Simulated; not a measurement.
An input:

```yaml
crystal:
  lattice:
    - [5.7956764534, 0.0, 0.0]
    - [-2.8978382267, 5.0192030408, 0.0]
    - [0.0, 0.0, 3.5542787099]
  atoms:
    - { symbol: La, position: [1.0, 0.0, 0.0] }
    - { symbol: La, position: [0.3333333333, 0.6666666667, 0.5] }
    - { symbol: La, position: [0.6666666667, 0.3333333333, 0.5] }
hamiltonian:
  xc: rpbe
  pseudopotentials:
    kind: paw
    paw:
      La: "pseudopotentials/La.paw"
basis:
  ecutwfc: 420
  fft_grid_basis: typed
kpoints:
  mp_grid: { grid: [7, 7, 10], shift: [0, 0, 0] }
magnetization:
  spin_polarized: false
scf:
  occupations: { method: fermi_dirac, width: 0.1 }
  lower_state_search: "off"
output:
  stress: true
```

Output

```
Engine: dft, aarch64-unknown-linux-gnu
Pseudopotentials: kind: paw
Pseudopotential: La, paw, valence charge 11, recommended cutoff 420 eV (normal) 
Functional definition: RPBE
  parameter kappa = 0.804
  parameter beta = 0.06672455060314922
  exchange = rpbe_x(kappa = kappa, mu = beta*pi^2/3)
  correlation = pbe_c(beta = beta)
Crystal: 3 atoms, lattice volume = 103.393 Å³
Basis set: ecut = 420 eV, 2027 PW (Γ)
Bands: 21, of which v1, the nominal top of the filled ones, is band 17 counted from 1 (16 counted from 0)
Symmetry: 24 space group operations
Space group: P6/mmm (ITA 191), of the structure as read, at distance tolerance 4.7e-5 Å
k-points: 48 of 490
Non-local potential: La, projectors of the file, l = 0: 3, l = 1: 2, l = 2: 2, l = 3: 3
PAW form: soft (Blöchl's): semilocal exchange-correlation on the pseudo side does not see the compensation charge
PAW frozen core: La, regenerated for the run's functional, and the local potential with it (the file was generated under x = pbe(κ = 0.804, μ = 0.2195149727645171), c = pbe(β = 0.06672455060314922))
PAW one-centre angular grid: La, 590 points (default); XC on 64 Gauss nodes
Initial density: superposition of atomic densities (neutral atoms: chi_scale 0, normalization atom), corrected by the library's trained network
Initial wavefunctions: pseudopotential atomic-orbital guess
Functional: x = rpbe, c = pbe(β = 0.06672455060314922)
SCF iter   1: F=—  HF=-18779.099632 eV  |F-HF|=—  |Δ(HF+E_count)|=         —  Δρ=3.73e-3  dr2=1.54e-2  ethr=1.77e-3  ⟨swp⟩=5.7  Hψ=5056  notcnv=0
SCF iter   2: F=—  HF=-18779.099696 eV  |F-HF|=—  |Δ(HF+E_count)|=   6.45e-5  Δρ=2.16e-3  dr2=3.57e-3  ethr=4.66e-5  ⟨swp⟩=2.9  Hψ=2351  notcnv=0
SCF iter   3: F=—  HF=-18779.101556 eV  |F-HF|=—  |Δ(HF+E_count)|=   1.86e-3  Δρ=5.06e-4  dr2=2.60e-4  ethr=1.08e-5  ⟨swp⟩=2.1  Hψ=1587  notcnv=0
SCF iter   4: F=—  HF=-18779.101678 eV  |F-HF|=—  |Δ(HF+E_count)|=   1.22e-4  Δρ=1.03e-4  dr2=1.10e-5  ethr=7.87e-7  ⟨swp⟩=2.1  Hψ=1429  notcnv=0
SCF iter   5: F=—  HF=-18779.101685 eV  |F-HF|=—  |Δ(HF+E_count)|=   6.71e-6  Δρ=2.47e-5  dr2=5.32e-7  ethr=3.34e-8  ⟨swp⟩=2.1  Hψ=1785  notcnv=0
SCF iter   6: F=-18779.101685 eV  HF=-18779.101685 eV  |F-HF|=1.40e-8  |Δ(HF+E_count)|=   4.30e-7  Δρ=4.21e-6  dr2=1.11e-8  ethr=3.03e-10  ⟨swp⟩=5.0  Hψ=4320  notcnv=0
SCF 1 converged in 6 iterations: F = -18779.101685 eV  dr2 = 1.11e-8
SCF converged after 6 iterations
Free energy (F): -18779.101685 eV
Harris-Foulkes:  -18779.101685 eV  (|F-HF|=1.40e-8)
Internal energy: -18778.954659 eV  (E = F + TS)
E sigma→0 (E₀):  -18779.028172 eV
Entropy (-TS):   -0.147026 eV (-49.009 meV/atom)
Fermi energy:    12.049761 eV
--- Per-component energies (eV) ---
  E_band       = -99.381132
  E_kinetic    = 584.055845
  E_local      = -931.798941  (includes V_loc(G=0)·N_el)
  E_nonlocal   = 282.000686
  E_hartree    = 298.757195
  E_xc         = -420.648314
  E_vxc        = -445.245973  (∫ρ·V_xc dr)
  E_paw        = -16275.504291  (= ΣΔE_a)
  E_vpaw       = -185.907024  (= ΣTr[D̂ρ^β])
  E_aug_tail   = -0.000000  (compensation charges beyond the density's cutoff)
  E_ewald      = -2315.648333
  E_core_change = -0.168506  (= ΣΔE_core)
  E_smearing   = -0.147026  (= −TS)
  E_closure    = 0.000000  (closes the sum)
  Σ components = -18779.101685   (vs F -18779.101685, Δ=0.00e0)
--- Stress (GPa, compression-positive) ---
        3.860250       0.000000       0.000000
        0.000000       3.860250       0.000000
        0.000000       0.000000       3.499697
  P = ⅓ Tr σ = 3.7401 GPa (37.401 kbar)
```

Command:

```sh
dft run input.yaml --threads 2 --pin off --max-ram 5120MiB --backend cpu --events-out ev --progress --plain --runs-dir out
```

On 2 threads of Arm Neoverse V1 (shared host) this took about 3.6 s of wall time and 6.9 s of CPU time.
